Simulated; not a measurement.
**Notes on TiClO**

```yaml
crystal:
  lattice:
    - [3.67178, 0.00000, 0.00000]
    - [0.00000, 3.38091, 0.00000]
    - [0.00000, 0.00000, 8.26950]
  atoms:
    - { symbol: Ti, position: [0.25000, 0.75000, 0.11080] }
    - { symbol: Ti, position: [0.75000, 0.25000, 0.88920] }
    - { symbol: O, position: [0.25000, 0.25000, 0.94500] }
    - { symbol: O, position: [0.75000, 0.75000, 0.05500] }
    - { symbol: Cl, position: [0.25000, 0.25000, 0.32800] }
    - { symbol: Cl, position: [0.75000, 0.75000, 0.67200] }
```

Level: PBE, no spin polarisation; 420 eV; 9×10×4 Γ-centred mesh; cold occupations (width 0.2818 eV); the program, fixed geometry.

**Forces.** The largest is on Ti1 (and as large on other atoms): 1.19 eV/Å, components (0.00, 0.00, 1.19). It makes 104° with the line to a nearest neighbour, O4 at 1.89 Å.
**Contacts.** Ti–O at 1.89 Å: least valence density 0.80 e/Å³ and ELF 0.20 there. Cl–Ti at 2.47 Å: least valence density 0.36 e/Å³ and ELF 0.17 there. Both are smooth PAW fields, read partly inside the augmentation spheres.
**Charges.** Bader charges in e: Ti +1.90, Cl -0.63, O -1.27. In the mean Ti gives up most and O takes most.
**At the Fermi level.** It is a metal, with about 5.4 states/eV a cell as the mean within 0.25 eV of the Fermi level, mostly Ti d (87 %).
**Formation energy.** -2.24 eV an atom against the elements' usual phases (free molecules for gases, crystals otherwise, with no correction for O₂ or N₂), so it is bound against them; other compounds may still compete. Relaxing would lower it.
**Stress.** The pressure is 3.3 GPa (compression positive), so with the atoms held at these fractions the cell would first expand; the forces are large, so a full relaxation may end otherwise. The principal stresses -3.5, -1.0, 14.5 GPa differ, so its shape would change too.

Origin: a known structure type with other elements, at an estimated volume, so it need not be a known compound. Caveats: many states at the Fermi level without spin polarisation, so a magnetic state may lie lower; correlation that this level lacks may open a gap in such a compound; wide smearing.

Timing: the run behind this (6 atoms in its input) took 60 s of wall time on one thread (processor not recorded). The program was a development build.
